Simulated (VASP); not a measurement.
# TiC2 (Fm-3m) in VASP: further runs

One crystal, TiC2, is run at these levels: PBE, PBE+U; tasks: single point.

Everything below comes from runs of VASP 6.6.1. Logs are shortened: lines on timing, memory, paths and dates and some standing lists are left out, and cuts for length are marked.

### Step 1. Starting point

The structure is cubic, space group Fm-3m (No. 225). Conventional cell: a = 4.811 Å, b = 4.811 Å, c = 4.811 Å, α = 90.00°, β = 90.00°, γ = 90.00°. Ti (site symmetry m-3m) has 8 C at 2.08 Å as nearest neighbours. C (site symmetry -43m) is surrounded by 4 Ti at 2.08 Å.

The cell was built by a generator and needn't be a form met in nature.

### Step 2. Single point, PBE

INCAR reads:

```
SYSTEM = TiC2
  ALGO = Normal
  EDIFF = 1E-7
  ENCUT = 520
  GGA = PE
  ISIF = 2
  ISMEAR = -1
  LASPH = .TRUE.
  LCHARG = .FALSE.
  LREAL = .FALSE.
  LWAVE = .FALSE.
  NBANDS = 17
  NELM = 80
  PREC = Accurate
  SIGMA = 0.1
```

KPOINTS reads:

```
k-points
0
G
  6 6 6
  0 0 0
```

POSCAR reads:

```
TiC2
1.0
    0.0000000000      2.4055580000      2.4055580000
    2.4055580000      0.0000000000      2.4055580000
    2.4055580000      2.4055580000      0.0000000000
Ti C
1 2
Direct
    0.0000000000      0.0000000000      0.0000000000
    0.2500000000      0.2500000000      0.2500000000
    0.7500000000      0.7500000000      0.7500000000
```

Potentials or basis: VASP PAW PBE potentials, release 64 (Ti_sv, C).

Launch:

```console
cat potpaw_PBE.64/Ti_sv/POTCAR potpaw_PBE.64/C/POTCAR > POTCAR
mpirun -np 1 vasp_std > vasp.out
```

OUTCAR:

```text
SYSTEM = TiC2
   EDIFF = 1E-7
   ENCUT = 520
   GGA = PE
   ISIF = 2
   ISMEAR = -1
   LASPH = .TRUE.
   LREAL = .FALSE.
   NELM = 80
   PREC = Accurate

 ion  position               nearest neighbor table
   1  0.000  0.000  0.000-   3 2.08   3 2.08   3 2.08   2 2.08   3 2.08   2 2.08   2 2.08   2 2.08

   2  0.250  0.250  0.250-   1 2.08   1 2.08   1 2.08   1 2.08
   3  0.750  0.750  0.750-   1 2.08   1 2.08   1 2.08   1 2.08

  LATTYP: Found a face centered cubic cell.
 ALAT       =     4.8111160000

  Lattice vectors:

 A1 = (   0.0000000000,   2.4055580000,   2.4055580000)
 A2 = (   2.4055580000,   0.0000000000,   2.4055580000)
 A3 = (   2.4055580000,   2.4055580000,   0.0000000000)

Analysis of symmetry for initial positions (statically):
=====================================================================
 Subroutine PRICEL returns:
 Original cell was already a primitive cell.

 Routine SETGRP: Setting up the symmetry group for a
 face centered cubic supercell.

 Subroutine GETGRP returns: Found 48 space group operations
 (whereof 48 operations were pure point group operations)
 out of a pool of 48 trial point group operations.

The static configuration has the point symmetry O_h .

Analysis of symmetry for dynamics (positions and initial velocities):
=====================================================================
 Subroutine PRICEL returns:
 Original cell was already a primitive cell.

 Routine SETGRP: Setting up the symmetry group for a
 face centered cubic supercell.

 Subroutine GETGRP returns: Found 48 space group operations
 (whereof 48 operations were pure point group operations)
 out of a pool of 48 trial point group operations.

The dynamic configuration has the point symmetry O_h .

 Subroutine INISYM returns: Found 48 space group operations
 (whereof 48 operations are pure point group operations),
 and found     1 'primitive' translations

----------------------------------------------------------------------------------------

                                     Primitive cell

  volume of cell :      27.8405

  direct lattice vectors                    reciprocal lattice vectors
     0.000000000  2.405558000  2.405558000    -0.207851983  0.207851983  0.207851983
     2.405558000  0.000000000  2.405558000     0.207851983 -0.207851983  0.207851983
     2.405558000  2.405558000  0.000000000     0.207851983  0.207851983 -0.207851983

  length of vectors
     3.401972749  3.401972749  3.401972749     0.360010195  0.360010195  0.360010195

  position of ions in fractional coordinates (direct lattice)
     0.000000000  0.000000000  0.000000000
     0.250000000  0.250000000  0.250000000
     0.750000000  0.750000000  0.750000000

  ion indices of the primitive-cell ions
   primitive index   ion index
                 1           1
                 2           2
                 3           3

----------------------------------------------------------------------------------------

 KPOINTS: k-points

Automatic generation of k-mesh.
 Grid dimensions read from file:
 generate k-points for:    6    6    6

 Generating k-lattice:

  Cartesian coordinates                     Fractional coordinates (reciprocal lattice)
    -0.034641997  0.034641997  0.034641997     0.166666667  0.000000000  0.000000000
     0.034641997 -0.034641997  0.034641997     0.000000000  0.166666667  0.000000000
     0.034641997  0.034641997 -0.034641997     0.000000000  0.000000000  0.166666667

  Length of vectors
     0.060001699  0.060001699  0.060001699

  Shift w.r.t. Gamma in fractional coordinates (k-lattice)
     0.000000000  0.000000000  0.000000000

 Subroutine IBZKPT returns following result:
 ===========================================

 Found     16 irreducible k-points:

 Following reciprocal coordinates:
            Coordinates               Weight
  0.000000  0.000000  0.000000      1.000000
  0.166667  0.000000  0.000000      8.000000
  0.333333  0.000000  0.000000      8.000000
  0.500000  0.000000  0.000000      4.000000
  0.166667  0.166667  0.000000      6.000000
  0.333333  0.166667  0.000000     24.000000
[... 8 lines left out ...]
 -0.333333  0.333333  0.166667     24.000000
 -0.333333  0.500000  0.166667     12.000000
   k-points           NKPTS =     16   k-points in BZ     NKDIM =     16   number of bands    NBANDS=     17
   number of dos      NEDOS =    301   number of ions     NIONS =      3
   total plane-waves  NPLWV =  21952
   dimension x,y,z NGX =    28 NGY =   28 NGZ =   28
   dimension x,y,z NGXF=    56 NGYF=   56 NGZF=   56
   ions per type =               1   2
   NGX,Y,Z   is equivalent  to a cutoff of  13.68, 13.68, 13.68 a.u.
   NGXF,Y,Z  is equivalent  to a cutoff of  27.37, 27.37, 27.37 a.u.
 SYSTEM =  TiC2
   PREC   = accura    normal or accurate (medium, high low for compatibility)
   ISTART =      0    job   : 0-new  1-cont  2-samecut
   ICHARG =      2    charge: 1-file 2-atom 10-const
   ISPIN  =      1    spin polarized calculation?
   LNONCOLLINEAR =      F non collinear calculations
   LSORBIT =      F    spin-orbit coupling
   LASPH  =      T    aspherical Exc in radial PAW
   ENCUT  =  520.0 eV  38.22 Ry    6.18 a.u.   6.33  6.33  6.33*2*pi/ulx,y,z
   NELM   =     80;   NELMIN=  2; NELMDL= -5     # of ELM steps
   EDIFF  = 0.1E-06   stopping-criterion for ELM
   LREAL  =      F    real-space projection
   EDIFFG = 0.1E-05   stopping-criterion for IOM
   NSW    =      0    number of steps for IOM
   IBRION =     -1    ionic relax: 0-MD 1-quasi-New 2-CG
   NFREE  =      0    steps in history (QN), initial steepest desc. (CG)
   ISIF   =      2    stress and relaxation
   ISYM   =      2    0-nonsym 1-usesym 2-fastsym
   POTIM  = 0.5000    time-step for ionic-motion
   TEBEG  =    0.0;   TEEND  =   0.0 temperature during run
   PSTRESS=    0.0 pullay stress
   NELECT =      20.0000    total number of electrons
   NUPDOWN=      -1.0000    fix difference up-down
   EMIN   =  10.00;   EMAX   =-10.00  energy-range for DOS
   EFERMI =   0.00;   METHOD = LEGACY
   ISMEAR =    -1;   SIGMA  =   0.10  broadening in eV -4-tet -1-fermi 0-gaus
   EFERMI_NEDOS =   21; number of points for ismear=-14 and -15
   IALGO  =     38    algorithm
   IMIX   =      4    mixing-type and parameters
     AMIX     =   0.40;   BMIX     =  1.00
     AMIX_MAG =   1.60;   BMIX_MAG =  1.00
  volume/ion in A,a.u.               =       9.28        62.63
  Fermi-wavevector in a.u.,A,eV,Ry     =   1.466197  2.770711 29.248903  2.149734
  Thomas-Fermi vector in A             =   2.581963
   LORBIT       =      0    0 simple, 1 ext, 2 COOP (PROOUT), +10 PAW based schemes
   GGA     = PE    functional components
   LHFCALC =     F    Hartree Fock is set to
   AEXX    =    0.0000 exact exchange contribution
   IVDW    =     0    specifies the selected vdW correction
   LEPSILON=     F    determine dielectric tensor
   LRPA    =     F    only Hartree local field effects (RPA)
 non-spin polarized calculation
  energy-cutoff  :      520.00
  volume of cell :       27.84
 maximum number of plane-waves:       757
 NGX is ok and might be reduce to    28
   NGX = 13   NGY = 13   NGZ = 13

 number of electron      20.0000001 magnetization

 Free energy of the ion-electron system (eV)
  ---------------------------------------------------
  ext. energy  EPLUGINS =         0.00000000
  ---------------------------------------------------
  free energy    TOTEN  =       -21.91076794 eV

  energy without entropy =      -21.84454078  energy(sigma->0) =      -21.87765436

 E-fermi :   8.6700     XC(G=0): -12.4300

 val. band max:        8.6610485010   @ k =   0.5000   0.0000   0.0000
 cond. band min:       8.8263777107   @ k =   0.5000   0.3333   0.0000
 fundamental gap:      0.1653292097
 Fermi energy:         8.6699702538

 k-point     1 :       0.0000    0.0000    0.0000
  band No.  band energies     occupation
      1     -47.8686      2.00000
      2     -24.1161      2.00000
      3     -24.1161      2.00000
      4     -24.1161      2.00000
      5      -5.5927      2.00000
      6       3.5405      2.00000
[... 9 lines left out ...]
     16      16.4432      0.00000
     17      16.4432      0.00000

 k-point     2 :       0.1667    0.0000    0.0000
  band No.  band energies     occupation
      1     -47.8624      2.00000
      2     -24.1831      2.00000
      3     -24.1258      2.00000
      4     -24.1258      2.00000
      5      -5.1003      2.00000
      6       1.3206      2.00000
[... 9 lines left out ...]
     16      15.9892      0.00000
     17      15.9892      0.00000

 k-point     3 :       0.3333    0.0000    0.0000
  band No.  band energies     occupation
      1     -47.8501      2.00000
      2     -24.3141      2.00000
      3     -24.1451      2.00000
      4     -24.1451      2.00000
      5      -3.8495      2.00000
      6      -0.4228      2.00000
[... 9 lines left out ...]
     16      15.9674      0.00000
     17      15.9674      0.00000

 k-point     4 :       0.5000    0.0000    0.0000
  band No.  band energies     occupation
      1     -47.8439      2.00000
      2     -24.3783      2.00000
      3     -24.1547      2.00000
      4     -24.1547      2.00000
      5      -2.7821      2.00000
      6      -1.4445      2.00000
[... 9 lines left out ...]
     16      16.1685      0.00000
     17      16.1685      0.00000

 k-point     5 :       0.1667    0.1667    0.0000
  band No.  band energies     occupation
      1     -47.8604      2.00000
      2     -24.1828      2.00000
      3     -24.1401      2.00000
      4     -24.1401      2.00000
      5      -4.9297      2.00000
      6       1.1340      2.00000
[... 9 lines left out ...]
     16      15.1840      0.00000
     17      16.3425      0.00000

 k-point     6 :       0.3333    0.1667    0.0000
  band No.  band energies     occupation
      1     -47.8501      2.00000
      2     -24.2786      2.00000
      3     -24.1637      2.00000
      4     -24.1618      2.00000
      5      -3.9037      2.00000
      6      -0.1040      2.00000
[... 9 lines left out ...]
     16      15.3175      0.00000
     17      16.0270      0.00000

 k-point     7 :       0.5000    0.1667    0.0000
  band No.  band energies     occupation
      1     -47.8418      2.00000
      2     -24.3526      2.00000
      3     -24.1939      2.00000
      4     -24.1691      2.00000
      5      -2.5778      2.00000
      6      -1.2378      2.00000
[... 9 lines left out ...]
     16      15.7954      0.00000
     17      15.8402      0.00000

 k-point     8 :      -0.3333    0.1667    0.0000
  band No.  band energies     occupation
      1     -47.8439      2.00000
      2     -24.3317      2.00000
      3     -24.2016      2.00000
      4     -24.1548      2.00000
      5      -3.0089      2.00000
      6      -0.8999      2.00000
[... 9 lines left out ...]
     16      15.5619      0.00000
     17      15.9281      0.00000

 k-point     9 :      -0.1667    0.1667    0.0000
  band No.  band energies     occupation
      1     -47.8542      2.00000
      2     -24.2468      2.00000
      3     -24.1683      2.00000
      4     -24.1332      2.00000
      5      -4.3408      2.00000
      6       0.2631      2.00000
[... 9 lines left out ...]
     16      15.0121      0.00000
     17      16.0997      0.00000

 k-point    10 :       0.3333    0.3333    0.0000
  band No.  band energies     occupation
      1     -47.8439      2.00000
      2     -24.3103      2.00000
      3     -24.1881      2.00000
      4     -24.1881      2.00000
      5      -3.1648      2.00000
      6      -0.3948      2.00000
[... 9 lines left out ...]
     16      15.2863      0.00000
     17      15.7968      0.00000

 k-point    11 :       0.5000    0.3333    0.0000
  band No.  band energies     occupation
      1     -47.8378      2.00000
      2     -24.3428      2.00000
      3     -24.2289      2.00000
      4     -24.1977      2.00000
      5      -2.0147      2.00000
      6      -0.9591      2.00000
[... 9 lines left out ...]
     16      15.6078      0.00000
     17      15.6723      0.00000

 k-point    12 :      -0.3333    0.3333    0.0000
  band No.  band energies     occupation
      1     -47.8377      2.00000
      2     -24.2962      2.00000
      3     -24.2935      2.00000
      4     -24.1811      2.00000
      5      -1.8206      2.00000
      6      -1.2589      2.00000
[... 9 lines left out ...]
     16      15.6527      0.00000
     17      15.6758      0.00000

 k-point    13 :       0.5000    0.5000    0.0000
  band No.  band energies     occupation
      1     -47.8357      2.00000
      2     -24.3714      2.00000
      3     -24.2120      2.00000
      4     -24.2120      2.00000
      5      -1.5576      2.00000
      6      -0.9099      2.00000
[... 9 lines left out ...]
     16      15.8881      0.00000
     17      15.8881      0.00000

 k-point    14 :       0.5000    0.3333    0.1667
  band No.  band energies     occupation
      1     -47.8419      2.00000
      2     -24.3146      2.00000
      3     -24.2243      2.00000
      4     -24.1765      2.00000
      5      -2.7800      2.00000
      6      -0.7586      2.00000
[... 9 lines left out ...]
     16      15.3133      0.00000
     17      15.8568      0.00000

 k-point    15 :      -0.3333    0.3333    0.1667
  band No.  band energies     occupation
      1     -47.8377      2.00000
      2     -24.3218      2.00000
      3     -24.2581      2.00000
      4     -24.1909      2.00000
      5      -1.7666      2.00000
      6      -1.3438      2.00000
[... 9 lines left out ...]
     16      15.1480      0.00000
     17      16.0753      0.00000

 k-point    16 :      -0.3333    0.5000    0.1667
  band No.  band energies     occupation
      1     -47.8357      2.00000
      2     -24.3319      2.00000
      3     -24.2522      2.00000
      4     -24.2134      2.00000
      5      -1.4455      2.00000
      6      -1.1332      2.00000
[... 9 lines left out ...]
     16      15.0857      0.00000
     17      16.2719      0.00000

------------------------ aborting loop because EDIFF is reached ----------------------------------------

  FORCE on cell =-STRESS in cart. coord.  units (eV):
  Direction    XX          YY          ZZ          XY          YZ          ZX
  --------------------------------------------------------------------------------------
  -------------------------------------------------------------------------------------
  Total        4.5828121      4.5828121      4.5828121      0.0000000      0.0000000     -0.0000000
  in kB      263.7334012    263.7334012    263.7334012      0.0000000      0.0000000     -0.0000000
  external PRESSURE =     263.7334012 kB  Pullay stress =       0.0000000 kB

 VOLUME and BASIS-vectors are now :
 -----------------------------------------------------------------------------
  energy-cutoff  :      520.00
  volume of cell :       27.84
      direct lattice vectors                 reciprocal lattice vectors
     0.000000000  2.405558000  2.405558000    -0.207851983  0.207851983  0.207851983
     2.405558000  0.000000000  2.405558000     0.207851983 -0.207851983  0.207851983
     2.405558000  2.405558000  0.000000000     0.207851983  0.207851983 -0.207851983

 POSITION                                       TOTAL-FORCE (eV/Angst)
 -----------------------------------------------------------------------------------
      0.00000      0.00000      0.00000         0.000000     -0.000000     -0.000000
      1.20278      1.20278      1.20278         0.000000      0.000000      0.000000
      3.60834      3.60834      3.60834        -0.000000      0.000000     -0.000000
 -----------------------------------------------------------------------------------
    total drift:                               -0.000000     -0.000000      0.000000

  FREE ENERGIE OF THE ION-ELECTRON SYSTEM (eV)
  ---------------------------------------------------
  free  energy   TOTEN  =       -21.9107679386 eV

  energy  without entropy=      -21.8445407831  energy(sigma->0) =      -21.87765436
```

Run time: 7 s. Hardware: 1 thread of Intel Xeon 6975P-C (Granite Rapids), shared host; peak memory 0.15 GiB.

Results:

* Free energy: -21.9108 eV
* Pressure: 26.4 GPa
* Band gap on the k mesh: none (metal or under the smearing width)

Caveat: the k mesh is coarse (spacing up to 0.38 Å⁻¹), so the values aren't converged; so large a pressure means that the cell lies far from this level's equilibrium, or that cutoff or potentials fall short.

### Step 3. Single point, PBE+U

INCAR reads:

```
  ALGO = Normal
  EDIFF = 1E-6
  ENCUT = 520
  GGA = PE
  ISIF = 2
  ISMEAR = -1
  LASPH = T
  LCHARG = F
  LDAU = T
  LDAUJ = 0 0
  LDAUL = 2 -1
  LDAUPRINT = 1
  LDAUTYPE = 2
  LDAUU = 4 0
  LMAXMIX = 4
  LREAL = F
  LWAVE = F
  NBANDS = 17
  NELM = 150
  PREC = Accurate
  SIGMA = 0.1
```

KPOINTS reads:

```
k-points
0
Gamma
  6 6 6
```

POSCAR is that of step 2.

Potentials or basis: VASP PAW PBE potentials, release 64 (Ti_sv, C).

Launch:

```console
cat potpaw_PBE.64/Ti_sv/POTCAR potpaw_PBE.64/C/POTCAR > POTCAR
mpirun -np 1 vasp_std > vasp.out
```

Wall time 6.2 s (1 thread of Intel Xeon 6975P-C (Granite Rapids), shared host); peak memory 0.15 GiB.

The run converged. Its results:

```yaml
Free_energy: -18.7268 eV
Pressure: 37.1 GPa
Band_gap_on_the_k_mesh: none (metal or under the smearing width)
```

Levels at points of the mesh, in eV from the Fermi level:
```
           k point  band 6  band 7  band 8  band 9  band 10  band 11  band 12  band 13  band 14  band 15
(0.00, 0.00, 0.00)   -5.10   -5.10   -5.10   -5.04     1.97     1.97     2.61     2.61     2.61     7.75
(0.50, 0.00, 0.00)  -10.29   -3.87   -3.87   -0.64    -0.35    -0.35    -0.11     2.38     2.38     5.79
(0.50, 0.50, 0.00)   -9.58   -7.06   -3.47   -3.47    -0.14    -0.14     2.85     3.07     4.43     5.96
```

Eigenvalues of the final occupation matrices:
| site | spin | trace | eigenvalues |
| --- | --- | --- | --- |
| site 1 d | 1 | 1.01 | 0.10 0.10 0.27 0.27 0.27 |
| site 1 d | 2 | 1.01 | 0.10 0.10 0.27 0.27 0.27 |

Caveat: the k mesh is coarse (spacing up to 0.38 Å⁻¹), so the values aren't converged; the pressure on the cell as given is tens of GPa; U without spin polarisation on a metal has little footing; the U is typed as a test and isn't derived for this compound.

### Step 4. Single point, PBE

INCAR reads:

```
SYSTEM = TiC2
  PREC = Accurate
  ENCUT = 520
  EDIFF = 1E-7
  ISMEAR = -1
  SIGMA = 0.1
  LREAL = .False.
  LASPH = .True.
  NELM = 80
  ALGO = Normal
  ISIF = 2
  LWAVE = .False.
  LCHARG = .False.
  GGA = PE
  NBANDS = 17
  ISYM = 0
```

KPOINTS reads:

```
Automatic mesh
0
Gamma
  6 6 6
  0.5 0.5 0.5
```

POSCAR is that of step 3.

Launch:

```console
cat potpaw_PBE.64/Ti_sv/POTCAR potpaw_PBE.64/C/POTCAR > POTCAR
mpirun -np 1 vasp_std > vasp.out
```

Wall time 1.8 min (1 thread of Intel Xeon 6975P-C (Granite Rapids), shared host); peak memory 0.31 GiB.

The run converged. Its results:

```
Free energy            : -21.9486 eV
Pressure               : 26.7 GPa
Band gap on the k mesh : none (metal or under the smearing width)
```

Levels at points of the mesh, in eV from the Fermi level:
```
           k point  band 8  band 9  band 10  band 11  band 12  band 13
(0.08, 0.08, 0.08)   -5.11   -3.82     0.90     0.90     2.45     2.96
```

Caveat: the k mesh is coarse (spacing up to 0.38 Å⁻¹), so the values aren't converged; so large a pressure means that the cell lies far from this level's equilibrium, or that cutoff or potentials fall short.

### Step 5. The runs side by side

```tsv
level	U	k mesh	gap on the mesh (eV)	pressure (GPa)
PBE	-	6 × 6 × 6	none	26.4
PBE+U	Ti d U = 4.0 eV	6 × 6 × 6	none	37.1
PBE	-	6 × 6 × 6, shifted	none	26.7
```

Alike in all rows: task single point; potentials or basis VASP PAW PBE potentials, release 64 (Ti_sv, C); no spin polarisation; cell as given; cutoff (eV) 520; smearing fermi-dirac 0.1 eV; the mesh is coarse, so values aren't converged.

Caveats: all runs use coarse meshes; so large a pressure means that the cell lies far from this level's equilibrium, or that cutoff or potentials fall short (some runs); the pressure on the cell as given is tens of GPa (some runs); U without spin polarisation on a metal has little footing (some runs); the U is typed as a test and isn't derived for this compound (some runs).

Absolute energies hang on the potentials; compare differences alone.
